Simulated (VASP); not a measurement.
# GaP (an interface model) in VASP: single point with PBEsol

Aim: the single point of GaP (an interface model) with PBEsol.

Program: VASP 6.6.1. These are calculated values, not measurements. Logs are shortened: lines on timing, memory, paths and dates and some standing lists are left out, and cuts for length are marked.

## 1. The crystal as given

The cell holds a interface, 16 atoms: a = 3.846 Å, b = 3.846 Å, c = 25.123 Å, α = 90.00°, β = 90.00°, γ = 120.00°.

The cell was built by a generator and needn't be a form met in nature.

## 2. Single point, PBEsol

INCAR

```
  PREC = Accurate
  ENCUT = 520
  EDIFF = 1E-6
  ISMEAR = 0
  SIGMA = 0.03
  LREAL = Auto
  LASPH = T
  NELM = 100
  ALGO = Fast
  ISIF = 2
  LWAVE = F
  LCHARG = F
  GGA = PS
  NBANDS = 86
```

KPOINTS

```
regular mesh
0
Gamma
  6 6 2
```

POSCAR

```
GaP
1.0
    3.8461425700      0.0000000000      0.0000000000
   -1.9230712350      3.3308572130      0.0000000000
    0.0000000000      0.0000000000     25.1229012821
Ga P
8 8
Direct
    0.0000000000      0.0000000000      0.0000000000
    0.3333330000      0.6666670000      0.1249999652
    0.6666670000      0.3333330000      0.2499999702
    0.0000000000      0.0000000000      0.3749999353
    0.3333330000      0.6666670000      0.4999999403
    0.6666670000      0.3333330000      0.6249999055
    0.0000000000      0.0000000000      0.7499999105
    0.3333330000      0.6666670000      0.8749998756
    0.0000000000      0.0000000000      0.0937499838
    0.3333330000      0.6666670000      0.2187499888
    0.6666670000      0.3333330000      0.3437499540
    0.0000000000      0.0000000000      0.4687499192
    0.3333330000      0.6666670000      0.5937499241
    0.6666670000      0.3333330000      0.7187498893
    0.0000000000      0.0000000000      0.8437498943
    0.3333330000      0.6666670000      0.9687498595
```

Potentials or basis: VASP PAW PBE potentials, release 64 (Ga_d, P).

Started as:

```
$ cat potpaw_PBE.64/Ga_d/POTCAR potpaw_PBE.64/P/POTCAR > POTCAR
$ mpirun -np 1 vasp_std > vasp.out
```

OUTCAR:

```text
PREC = Accurate
   ENCUT = 520
   EDIFF = 1E-6
   ISMEAR = 0
   LREAL = Auto
   LASPH = T
   NELM = 100
   ISIF = 2
   GGA = PS

 ion  position               nearest neighbor table
   1  0.000  0.000  0.000-  16 2.36   9 2.36  16 2.36  16 2.36
   2  0.333  0.667  0.125-   9 2.36  10 2.36   9 2.36   9 2.36
   3  0.667  0.333  0.250-  10 2.36  10 2.36  11 2.36  10 2.36
   4  0.000  0.000  0.375-  11 2.36  12 2.36  11 2.36  11 2.36
   5  0.333  0.667  0.500-  12 2.36  13 2.36  12 2.36  12 2.36
   6  0.667  0.333  0.625-  13 2.36  13 2.36  14 2.36  13 2.36
[... 8 lines left out ...]
  15  0.000  0.000  0.844-   8 2.36   7 2.36   8 2.36   8 2.36
  16  0.333  0.667  0.969-   1 2.36   8 2.36   1 2.36   1 2.36

  LATTYP: Found a hexagonal cell.
 ALAT       =     3.8461425700
 C/A-ratio  =     6.5319734838

  Lattice vectors:

 A1 = (   3.8461425700,   0.0000000000,   0.0000000000)
 A2 = (  -1.9230712350,   3.3308572130,   0.0000000000)
 A3 = (   0.0000000000,   0.0000000000,  25.1229012821)

Analysis of symmetry for initial positions (statically):
=====================================================================
 Subroutine PRICEL returns:
 Original cell was already a primitive cell.

 Routine SETGRP: Setting up the symmetry group for a
 hexagonal supercell.

 Subroutine GETGRP returns: Found  6 space group operations
 (whereof  6 operations were pure point group operations)
 out of a pool of 24 trial point group operations.

The static configuration has the point symmetry C_3v.

Analysis of symmetry for dynamics (positions and initial velocities):
=====================================================================
 Subroutine PRICEL returns:
 Original cell was already a primitive cell.

 Routine SETGRP: Setting up the symmetry group for a
 hexagonal supercell.

 Subroutine GETGRP returns: Found  6 space group operations
 (whereof  6 operations were pure point group operations)
 out of a pool of 24 trial point group operations.

The dynamic configuration has the point symmetry C_3v.

 Subroutine INISYM returns: Found  6 space group operations
 (whereof  6 operations are pure point group operations),
 and found     1 'primitive' translations

----------------------------------------------------------------------------------------

                                     Primitive cell

  volume of cell :     321.8483

  direct lattice vectors                    reciprocal lattice vectors
     3.846142570  0.000000000  0.000000000     0.260000762  0.150111504  0.000000000
    -1.923071235  3.330857213  0.000000000     0.000000000  0.300223016  0.000000000
     0.000000000  0.000000000 25.122901282     0.000000000  0.000000000  0.039804320

  length of vectors
     3.846142570  3.846142580 25.122901282     0.300223017  0.300223016  0.039804320

  position of ions in fractional coordinates (direct lattice)
     0.000000000  0.000000000  0.000000000
     0.333333000  0.666667000  0.124999965
     0.666667000  0.333333000  0.249999970
     0.000000000  0.000000000  0.374999935
     0.333333000  0.666667000  0.499999940
     0.666667000  0.333333000  0.624999905
[... 8 lines left out ...]
     0.000000000  0.000000000  0.843749894
     0.333333000  0.666667000  0.968749860

  ion indices of the primitive-cell ions
   primitive index   ion index
                 1           1
                 2           2
                 3           3
                 4           4
                 5           5
                 6           6
[... 8 lines left out ...]
                15          15
                16          16

----------------------------------------------------------------------------------------

 KPOINTS: regular mesh

Automatic generation of k-mesh.
 Grid dimensions read from file:
 generate k-points for:    6    6    2

 Generating k-lattice:

  Cartesian coordinates                     Fractional coordinates (reciprocal lattice)
     0.043333460  0.025018584  0.000000000     0.166666667  0.000000000  0.000000000
     0.000000000  0.050037169  0.000000000     0.000000000  0.166666667  0.000000000
     0.000000000  0.000000000  0.019902160     0.000000000  0.000000000  0.500000000

  Length of vectors
     0.050037170  0.050037169  0.019902160

  Shift w.r.t. Gamma in fractional coordinates (k-lattice)
     0.000000000  0.000000000  0.000000000

 Subroutine IBZKPT returns following result:
 ===========================================

 Found     14 irreducible k-points:

 Following reciprocal coordinates:
            Coordinates               Weight
  0.000000  0.000000  0.000000      1.000000
  0.166667  0.000000  0.000000      6.000000
  0.333333 -0.000000  0.000000      6.000000
  0.500000  0.000000  0.000000      3.000000
  0.166667  0.166667  0.000000      6.000000
  0.333333  0.166667  0.000000     12.000000
  0.333333  0.333333  0.000000      2.000000
  0.000000  0.000000  0.500000      1.000000
  0.166667  0.000000  0.500000      6.000000
  0.333333 -0.000000  0.500000      6.000000
  0.500000  0.000000  0.500000      3.000000
  0.166667  0.166667  0.500000      6.000000
  0.333333  0.166667  0.500000     12.000000
  0.333333  0.333333  0.500000      2.000000
   k-points           NKPTS =     14   k-points in BZ     NKDIM =     14   number of bands    NBANDS=     86
   number of dos      NEDOS =    301   number of ions     NIONS =     16
   total plane-waves  NPLWV = 172800
   dimension x,y,z NGX =    30 NGY =   30 NGZ =  192
   dimension x,y,z NGXF=    60 NGYF=   60 NGZF=  384
   ions per type =               8   8
   NGX,Y,Z   is equivalent  to a cutoff of  12.97, 12.97, 12.71 a.u.
   NGXF,Y,Z  is equivalent  to a cutoff of  25.93, 25.93, 25.41 a.u.
 SYSTEM =  unknown system
   PREC   = accura    normal or accurate (medium, high low for compatibility)
   ISTART =      0    job   : 0-new  1-cont  2-samecut
   ICHARG =      2    charge: 1-file 2-atom 10-const
   ISPIN  =      1    spin polarized calculation?
   LNONCOLLINEAR =      F non collinear calculations
   LSORBIT =      F    spin-orbit coupling
   LASPH  =      T    aspherical Exc in radial PAW
   ENCUT  =  520.0 eV  38.22 Ry    6.18 a.u.   7.15  7.15 46.71*2*pi/ulx,y,z
   NELM   =    100;   NELMIN=  2; NELMDL= -5     # of ELM steps
   EDIFF  = 0.1E-05   stopping-criterion for ELM
   LREAL  =      T    real-space projection
   EDIFFG = 0.1E-04   stopping-criterion for IOM
   NSW    =      0    number of steps for IOM
   IBRION =     -1    ionic relax: 0-MD 1-quasi-New 2-CG
   NFREE  =      0    steps in history (QN), initial steepest desc. (CG)
   ISIF   =      2    stress and relaxation
   ISYM   =      2    0-nonsym 1-usesym 2-fastsym
   POTIM  = 0.5000    time-step for ionic-motion
   TEBEG  =    0.0;   TEEND  =   0.0 temperature during run
   PSTRESS=    0.0 pullay stress
   NELECT =     144.0000    total number of electrons
   NUPDOWN=      -1.0000    fix difference up-down
   EMIN   =  10.00;   EMAX   =-10.00  energy-range for DOS
   EFERMI =   0.00;   METHOD = LEGACY
   ISMEAR =     0;   SIGMA  =   0.03  broadening in eV -4-tet -1-fermi 0-gaus
   EFERMI_NEDOS =   21; number of points for ismear=-14 and -15
   IALGO  =     68    algorithm
   IMIX   =      4    mixing-type and parameters
     AMIX     =   0.40;   BMIX     =  1.00
     AMIX_MAG =   1.60;   BMIX_MAG =  1.00
  volume/ion in A,a.u.               =      20.12       135.75
  Fermi-wavevector in a.u.,A,eV,Ry     =   1.252118  2.366160 21.331208  1.567800
  Thomas-Fermi vector in A             =   2.386033
   LORBIT       =      0    0 simple, 1 ext, 2 COOP (PROOUT), +10 PAW based schemes
   GGA     = PS    functional components
   LHFCALC =     F    Hartree Fock is set to
   AEXX    =    0.0000 exact exchange contribution
   IVDW    =     0    specifies the selected vdW correction
   LEPSILON=     F    determine dielectric tensor
   LRPA    =     F    only Hartree local field effects (RPA)
 non-spin polarized calculation
 RMM-DIIS sequential band-by-band and
 Gauss-broadening in eV      SIGMA  =   0.03
  energy-cutoff  :      520.00
  volume of cell :      321.85
 maximum number of plane-waves:      8727
 NGX is ok and might be reduce to    30
   NGX = 15   NGY = 15   NGZ = 93

 number of electron     143.9999941 magnetization

 Free energy of the ion-electron system (eV)
  ---------------------------------------------------
  ext. energy  EPLUGINS =         0.00000000
  ---------------------------------------------------
  free energy    TOTEN  =       -79.29680477 eV

  energy without entropy =      -79.29680477  energy(sigma->0) =      -79.29680477

 E-fermi :   4.7969     XC(G=0): -10.0466

 val. band max:        4.6594220349   @ k =   0.0000   0.0000   0.0000
 cond. band min:       6.0795747119   @ k =   0.0000   0.0000   0.0000
 fundamental gap:      1.4201526770
 Fermi energy:         4.7968773765

 k-point     1 :       0.0000    0.0000    0.0000
  band No.  band energies     occupation
      1     -10.0088      2.00000
      2      -9.9973      2.00000
      3      -9.9933      2.00000
      4      -9.9674      2.00000
      5      -9.9669      2.00000
      6      -9.9373      2.00000
[... 76 lines left out ...]
     83       8.6732      0.00000
     84       8.7698      0.00000

 k-point     2 :       0.1667    0.0000    0.0000
  band No.  band energies     occupation
      1     -10.0142      2.00000
      2     -10.0046      2.00000
      3      -9.9993      2.00000
      4      -9.9844      2.00000
      5      -9.9786      2.00000
      6      -9.9599      2.00000
[... 1033 lines left out ...]
     83       8.7373      0.00000
     84       8.9134      0.00000

 k-point    14 :       0.3333    0.3333    0.5000
  band No.  band energies     occupation
      1     -10.0227      2.00000
      2     -10.0220      2.00000
      3     -10.0191      2.00000
      4     -10.0182      2.00000
      5     -10.0160      2.00000
      6     -10.0149      2.00000
[... 76 lines left out ...]
     83      10.0837      0.00000
     84      10.1867      0.00000
 [bands above 84 left out]

------------------------ aborting loop because EDIFF is reached ----------------------------------------

  FORCE on cell =-STRESS in cart. coord.  units (eV):
  Direction    XX          YY          ZZ          XY          YZ          ZX
  --------------------------------------------------------------------------------------
  -------------------------------------------------------------------------------------
  Total       -0.3193826     -0.3193826      0.1222780     -0.0000000      0.0000000      0.0000000
  in kB       -1.5899031     -1.5899031      0.6087062     -0.0000000      0.0000000      0.0000000
  external PRESSURE =      -0.8570333 kB  Pullay stress =       0.0000000 kB

 VOLUME and BASIS-vectors are now :
 -----------------------------------------------------------------------------
  energy-cutoff  :      520.00
  volume of cell :      321.85
      direct lattice vectors                 reciprocal lattice vectors
     3.846142570  0.000000000  0.000000000     0.260000762  0.150111504  0.000000000
    -1.923071235  3.330857213  0.000000000     0.000000000  0.300223016  0.000000000
     0.000000000  0.000000000 25.122901282     0.000000000  0.000000000  0.039804320

 POSITION                                       TOTAL-FORCE (eV/Angst)
 -----------------------------------------------------------------------------------
      0.00000      0.00000      0.00000         0.000000      0.000000     -0.023423
     -0.00000      2.22057      3.14036         0.000000     -0.000000      0.030719
      1.92307      1.11028      6.28072        -0.000000      0.000000     -0.001169
      0.00000      0.00000      9.42109         0.000000      0.000000      0.000162
     -0.00000      2.22057     12.56145        -0.000000     -0.000000      0.000373
      1.92307      1.11028     15.70181        -0.000000      0.000000      0.000980
[... 8 lines left out ...]
      0.00000      0.00000     21.19745         0.000000      0.000000     -0.051234
     -0.00000      2.22057     24.33781         0.000000     -0.000000      0.030879
 -----------------------------------------------------------------------------------
    total drift:                                0.000957     -0.000555     -0.015519

  FREE ENERGIE OF THE ION-ELECTRON SYSTEM (eV)
  ---------------------------------------------------
  free  energy   TOTEN  =       -79.2968047711 eV

  energy  without entropy=      -79.2968047711  energy(sigma->0) =      -79.29680477
```

Wall time 13 min (1 thread of Intel Xeon Platinum 8488C (Sapphire Rapids), shared host); peak memory 0.53 GiB.

What came out:

- Free energy: -79.2968 eV
- Pressure: -0.1 GPa
- Largest force: 0.069 eV/Å
- Band gap on the k mesh: 1.42 eV, direct

Forces in eV/Å, atoms in the order of the input:
```
Ga   0.000  0.000 -0.023
Ga   0.000  0.000  0.031
Ga   0.000  0.000 -0.001
Ga   0.000  0.000  0.000
Ga   0.000  0.000  0.000
Ga   0.000  0.000  0.001
Ga   0.000  0.000  0.004
Ga   0.000  0.000 -0.051
P    0.000  0.000  0.069
P    0.000  0.000 -0.008
P    0.000  0.000 -0.001
P    0.000  0.000  0.000
P    0.000  0.000  0.000
P    0.000  0.000  0.001
P    0.000  0.000 -0.051
P    0.000  0.000  0.031
```

Stress tensor (GPa, compression positive):
```
-0.16  0.00  0.00
 0.00 -0.16  0.00
 0.00  0.00  0.06
```

Caveat: the PAW data sets were made with another functional, which shifts forces and pressure a little. A hybrid or GW would open this gap; PBEsol tends to underestimate it.
